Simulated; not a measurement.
# Transmission past a defect: Ir wire along [100], 4 atoms a period, Al and Al in place of neighbours Ir and Ir, part 2 of 5

What does the defect do to the conductance?

DFT PBE, plane waves, PAW; relaxation of a wire's period (the session's first sound run).

So far. Step 2 (The relaxed wire): The cell's length comes to 3.524 Å with an absolute moment of 7.26 μB a cell.

### 3. The wire at its relaxed period

This step: DFT PBE, plane waves, PAW; channels and complex bands of a perfect wire.

At the relaxed period the Bloch states of the perfect wire are found at each energy: those that move forward count the open channels, and those that decay describe how a disturbance dies away inside the wire itself. An energy step of 0.035 eV is under the 0.039 eV that the program asks for its thermal average at 300 K.

File input.yaml:

```yaml
crystal:
  lattice:
    - [8.735, 0.0, 0.0]
    - [0.0, 8.735, 0.0]
    - [0.0, 0.0, 3.5240506863]
  atoms:
    - { symbol: Ir, position: [0.39307138, 0.39307138, 0.0], spin: 1.34 }
    - { symbol: Ir, position: [0.60692862, 0.60692862, 0.0], spin: 1.34 }
    - { symbol: Ir, position: [0.39307138, 0.60692862, 0.5], spin: 1.34 }
    - { symbol: Ir, position: [0.60692862, 0.39307138, 0.5], spin: 1.34 }
magnetization:
  spin_polarized: true
kpoints:
  mp_grid: { grid: [1, 1, 23] }
scf:
  occupations: { method: fermi_dirac, width: 0.05 }
hamiltonian:
  xc: pbe
output:
  transmission:
    e_range: [-1.26, 1.26]
    de: 0.035
    kmesh: [1, 1]
    reduced_basis: true
    leads: [[0, 0]]
basis:
  ecutwfc: "350 eV"
```

Launch:

```sh
$ dft run input.yaml --threads 4 --pin off --max-ram 16384MiB --backend cpu --events-out ev --progress --plain --runs-dir out
```

Numbers of over 12 decimals in the logs are rounded to 6 here.

The program printed:

```text
Warning: basis.ecutwfc = 350 eV is below the records' recommended 420 eV, and the density's cutoff is lower with it unless basis.ecutrho_ratio is high enough to keep the records' density cutoff: compare with a run at a higher cutoff
[...]
Crystal: 4 atoms, lattice volume = 268.886 Å³
Basis set: ecut = 350 eV, 3995 PW (Γ)
Bands: 45, of which v1, the nominal top of the filled ones, is band 34 counted from 1 (33 counted from 0)
Symmetry: 16 space group operations
[...]
k-points: 12 of 23
[...]
Starting moments: Σ|m| = 5.36 μB on 4 of 4 sites
[...]
SCF iter   1: F=—  HF=-47729.193591 eV  |F-HF|=—  |Δ(HF+E_count)|=         —  Δρ=1.81e-2 (↑9.84e-3 ↓1.81e-2)  dr2=5.50e0  dr2_m=1.56e-1  M=5.481 μB ∫|m|=5.482 μB  β_m=0.30  ethr=3.10e-3  ⟨swp⟩=7.8  Hψ=4509  notcnv=0  defer=6
[...]
SCF iter  10: F=-47730.310137 eV  HF=-47730.310137 eV  |F-HF|=1.24e-10  |Δ(HF+E_count)|=   7.49e-9  Δρ=3.41e-7 (↑2.26e-7 ↓3.41e-7)  dr2=4.21e-10  dr2_m=1.19e-10  M=7.150 μB ∫|m|=7.257 μB  ethr=1.56e-11  ⟨swp⟩=9.2  Hψ=4164  notcnv=0
SCF 1 converged in 10 iterations: F = -47730.310137 eV  dr2 = 4.21e-10
[...]
transmission: 8 of 48 steps passed
transmission: 12 of 48 steps passed
[...]
transmission: 48 of 48 steps passed
SCF converged after 10 iterations
Magnetization: 7.1505 μB (37.5752 up, 30.4248 down)
Absolute magnetization: 7.2569 μB (∫|ρ↑−ρ↓|, with the PAW one-centre terms)
[...]
Per-site moments (μB) at R_I (Å): [(1.344739, 1.059275), (1.344739, 1.059275), (1.344739, 1.059275), (1.344739, 1.059275)]
Free energy (F): -47730.310137 eV
[...]
Internal energy: -47730.271529 eV  (E = F + TS)
E sigma→0 (E₀):  -47730.290833 eV
Entropy (-TS):   -0.038608 eV (-9.652 meV/atom)
Fermi energy:    1.799380 eV
[...]
--- Band table (eV; the first three rows and the last of 24) ---
  k-point 0 ↑: bands = [... 30 lower, 0.7364, 0.9518, 0.9518, 1.0933, 1.0933, 1.2380, 1.2380, 1.6296, ... 7 higher]
  k-point 1 ↑: bands = [... 30 lower, 0.7212, 0.9540, 0.9540, 1.0299, 1.0299, 1.3040, 1.3040, 1.6002, ... 7 higher]
  k-point 2 ↑: bands = [... 30 lower, 0.6721, 0.9327, 0.9327, 0.9838, 0.9838, 1.3991, 1.3991, 1.5269, ... 7 higher]
  k-point 11 ↓: bands = [... 30 lower, 1.3032, 1.3032, 2.0338, 2.0672, 2.5920, 2.5920, 2.8653, 3.1823, ... 7 higher]
--- Transmission ---
  basis      : 553 plane waves across, 4 finite elements along
  points     : 1, standing for a mesh of 1 x 1
  filling    : by the input's occupations and mesh, since the crystals that have channels conduct as metals do. If one of these is a semiconductor, that mesh has misplaced its level
  energies   : 73 from -1.260000 to 1.260000 eV about the Fermi level, 0.035000 eV apart; the leads are filled to 0.000000 eV, and channels, transmission and decay are at 0.000000 eV
  crystal 0  : Ir4, at the sites [0, 0], period 3.5241 Å: whole cells are its period
    offset         : up to 0.0000 Å between an atom of the period and one for which it stands
    filled         : 6.0 meV under the level at which it is neutral
    channels       : 4.000000e0 up, 3.000000e0 down
    conductance    : 3.3413e14 S/m² at 300 K; may be off by some 0.0 % by where its bands' edges are placed, 0.7 % from the distance to neutral
```

Wall time 1.8 min (4 threads of Arm Neoverse V1, shared host); peak memory 1 GiB.

Numbers from this step:

| Property | Result |
| --- | --- |
| energy at zero smearing | -47730.2908 eV |
| total moment | 7.150 μB |
| absolute moment | 7.257 μB |
| channels at the energy nearest the Fermi level, spin up | 4 |
| channels at the energy nearest the Fermi level, spin down | 3 |
| conductance of the lead as this run defines it | 3.290 G₀ |
| band gap | 0 eV |

Open channels of the lead against energy, zero at the Fermi level:

| energy (eV) | spin up | spin down |
| --- | --- | --- |
| -1.26 | 4 | 5 |
| -1.19 | 4 | 8 |
| -1.12 | 4 | 5 |
| -1.05 | 3 | 5 |
| -0.98 | 3 | 3 |
| -0.91 | 3 | 3 |
| -0.84 | 5 | 3 |
| -0.77 | 5 | 1 |
| -0.70 | 3 | 1 |
| -0.63 | 7 | 1 |
| -0.59 | 5 | 1 |
| -0.53 | 3 | 3 |
| -0.46 | 5 | 3 |
| -0.39 | 5 | 3 |
| -0.32 | 5 | 3 |
| -0.24 | 5 | 3 |
| -0.17 | 5 | 3 |
| -0.10 | 4 | 3 |
| -0.04 | 4 | 3 |
| 0.00 | 4 | 3 |
| 0.04 | 4 | 2 |
| 0.10 | 4 | 3 |
| 0.17 | 4 | 9 |
| 0.24 | 4 | 9 |
| 0.32 | 4 | 7 |
| 0.39 | 4 | 3 |
| 0.46 | 4 | 1 |
| 0.53 | 4 | 1 |
| 0.59 | 4 | 3 |
| 0.63 | 4 | 9 |
| 0.70 | 4 | 7 |
| 0.77 | 4 | 7 |
| 0.84 | 4 | 5 |
| 0.91 | 4 | 5 |
| 0.98 | 4 | 5 |
| 1.05 | 4 | 5 |
| 1.12 | 4 | 4 |
| 1.19 | 3 | 4 |
| 1.26 | 3 | 4 |

Spin up; the slowest values at each energy, most degenerate partners merged, listed up to 1.5 1/Å. The Im kz of the slowest decaying states by energy, zero at the Fermi level:

| energy (eV) | decay 1 (Å⁻¹) | decay 2 (Å⁻¹) | decay 3 (Å⁻¹) | decay 4 (Å⁻¹) |
| --- | --- | --- | --- | --- |
| -1.190 | 0.165 | 0.275 | 0.426 | 0.461 |
| -1.085 | 0.144 | 0.208 | 0.442 | 0.449 |
| -1.015 | 0.0634 | 0.122 | 0.147 | 0.428 |
| -0.910 | 0.0553 | 0.3 | 0.301 | 0.356 |
| -0.805 | 0.0535 | 0.384 | 0.391 | 0.398 |
| -0.700 | 0.0191 | 0.145 | 0.354 | 0.390 |
| -0.595 | 0.0383 | 0.245 | 0.262 | 0.429 |
| -0.490 | 0.0467 | 0.105 | 0.444 | 0.504 |
| -0.385 | 0.144 | 0.541 | 0.546 | 0.547 |
| -0.315 | 0.167 | 0.546 | 0.566 | 0.597 |
| -0.210 | 0.216 | 0.553 | 0.590 | 0.629 |
| -0.105 | 0.109 | 0.269 | 0.558 | 0.609 |
| 0.000 | 0.165 | 0.313 | 0.563 | 0.625 |
| 0.105 | 0.199 | 0.351 | 0.566 | 0.639 |
| 0.210 | 0.222 | 0.385 | 0.569 | 0.651 |
| 0.315 | 0.240 | 0.415 | 0.571 | 0.662 |
| 0.385 | 0.249 | 0.433 | 0.571 | 0.668 |
| 0.490 | 0.260 | 0.460 | 0.571 | 0.677 |
| 0.595 | 0.268 | 0.485 | 0.571 | 0.685 |
| 0.700 | 0.274 | 0.509 | 0.570 | 0.693 |
| 0.805 | 0.277 | 0.532 | 0.567 | 0.700 |
| 0.910 | 0.279 | 0.554 | 0.564 | 0.707 |
| 1.015 | 0.278 | 0.560 | 0.576 | 0.713 |
| 1.085 | 0.276 | 0.557 | 0.590 | 0.717 |
| 1.190 | 0.04 | 0.272 | 0.551 | 0.611 |

Spin down; the slowest values at each energy, most degenerate partners merged, listed up to 1.5 1/Å. The Im kz of the slowest decaying states by energy, zero at the Fermi level:

```csv
energy (eV),decay 1 (Å⁻¹),decay 2 (Å⁻¹),decay 3 (Å⁻¹),decay 4 (Å⁻¹)
-1.26,0.0897,0.183,0.306,0.627
-1.16,0.0611,0.294,0.614,0.670
-1.05,0.137,0.325,0.600,0.654
-0.94,0.123,0.169,0.340,0.585
-0.84,0.187,0.211,0.347,0.570
-0.77,0.0167,0.195,0.249,0.349
-0.67,0.0357,0.201,0.294,0.347
-0.56,0.0112,0.203,0.331,0.341
-0.46,0.201,0.331,0.362,0.509
-0.35,0.195,0.316,0.389,0.482
-0.24,0.184,0.296,0.413,0.435
-0.14,0.167,0.269,0.374,0.435
-0.04,0.143,0.231,0.285,0.432
0.00,0.132,0.214,0.242,0.424
0.04,0.119,0.141,0.185,0.194
0.14,0.0522,0.0920,0.374,0.393
0.24,0.364,0.394,0.495,0.629
0.35,0.184,0.323,0.411,0.507
0.46,0.0319,0.0710,0.246,0.316
0.56,0.0325,0.0757,0.123,0.323
0.67,0.113,0.449,0.527,0.535
0.77,0.214,0.493,0.542,0.552
0.84,0.203,0.233,0.518,0.546
0.94,0.254,0.368,0.550,0.551
1.05,0.283,0.472,0.472,0.556
1.16,0.0835,0.316,0.548,0.559
1.26,0.137,0.348,0.561,0.608
```

By hand: the program gives 3.3413 × 10^14 S/m² over the cell's cross-section of 76.30 Å² = 7.630 × 10^-19 m², so one cell conducts 2.549 × 10^-4 S. Divided by G0 = 2e²/h = 7.748 × 10^-5 S this is 3.29 G0, a resistance of 3.92 kΩ.

At the computed energy nearest the Fermi level there are 4 spin-up and 3 spin-down channels, and the thermal average gives 3.29 G₀.

(Part 2 of 5 ends here.)

[Logs are printed without paths, hosts, clocks, repeated set-up lines and the standing remarks that a program may print on its own settings, such as how far it seeks lower states.]

[Hosts, paths, dates, database ids (printed as entryN), source tags and the programs' standing remarks are cut or masked in the printed files.]
